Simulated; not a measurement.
This guess for HoRhS3 is about to be relaxed.

```yaml
crystal:
  lattice:
    - [4.34625, 0.00000, 0.00000]
    - [0.00000, 4.34625, 0.00000]
    - [0.00000, 0.00000, 5.72216]
  atoms:
    - { symbol: Ho, position: [0.50000, 0.50000, 0.69522] }
    - { symbol: Rh, position: [0.00000, 0.00000, 0.97332] }
    - { symbol: S, position: [0.50000, 0.00000, 0.19528] }
    - { symbol: S, position: [0.00000, 0.50000, 0.19528] }
    - { symbol: S, position: [0.00000, 0.00000, 0.54911] }
```

Theory: DFT PBE, scalar-relativistic, plane waves, PAW, and for the lanthanide a 4f-in-core norm-conserving potential. Cutoff 690 eV, Gaussian smearing, Γ-centred meshes. Cell and atoms relax first on a coarse mesh, the cell is then made exact in the group found at 0.06 to 0.08 Å, and last on a converged mesh; the steps can't lower the symmetry of their start. Collinear spin, starting moments Rh 1.0 μB; the moments died out early, so the last step has no spin.

A guess keeps its type if space group and coordination stay and the shape of the cell changes little (axis ratios within about 15 %, angles within 6°); the volume may change.

Task: Does it keep its structure type, or change into something else?

Result: It doesn't keep its type. The symmetry stays P4mm (No. 99). The volume per atom shrinks by 4.0 %, from 21.6 to 20.7 Å³. The shortest distance goes from 2.43 Å (Rh–S) to 2.30 Å (Rh–S). The ratio c/a of the conventional cell changes by a factor of 1.21. Counting neighbours within 15 % of an atom's shortest distance, the start has Ho 16, Rh 5, S 1/2 and the end Ho 8, Rh 5, S 1/2. In detail, at the end Ho has 4 S at 2.79 Å and 4 S at 2.98 Å; Rh has 4 S at 2.30 Å and 1 S at 2.49 Å; around S on a site of symmetry 2mm lie 2 Rh at 2.30 Å, 2 Ho at 2.79 Å and 4 S at 2.84 Å; 1 more site not described.

```xyz
5
Lattice="4.0212 0.0000 0.0000 0.0000 4.0212 0.0000 0.0000 0.0000 6.4155" Properties=species:S:1:pos:R:3 pbc="T T T"
Ho    2.0106    2.0106    3.2692
Rh    0.0000    0.0000    0.2267
S     2.0106    0.0000    1.3342
S     0.0000    2.0106    1.3342
S     0.0000    0.0000    4.1530
```

The last run used an 8×8×6 mesh (in the run's order of axes) for its 5-atom cell and Gaussian smearing of 0.10 eV. Trial moments died out on the coarse mesh, so the last step has no spin; another magnetic start might hold. Symmetry constrained the relaxation, so the result can be a saddle point. Another cell of the same search, in P6_3/mmc, lies 143 meV/atom lower, so this cell isn't the stable form at this level.

The lanthanide is trivalent by construction, without f bands, f moments or other valences.

In counts of neighbours, a slash parts the counts of unlike sites.

Timing: 4 of the runs behind this (PBE cell relaxation; inputs of 5 to 10 atoms) needed 36 s to 7.7 min of wall time each, on one thread of Intel Xeon 6975P-C (Granite Rapids). Launch command: `dft run input.yaml --threads 1 --pin off --max-ram 2816MiB --backend cpu --events-out ev --progress --plain --runs-dir out`. The hosts were shared with other jobs. The program was a development build.
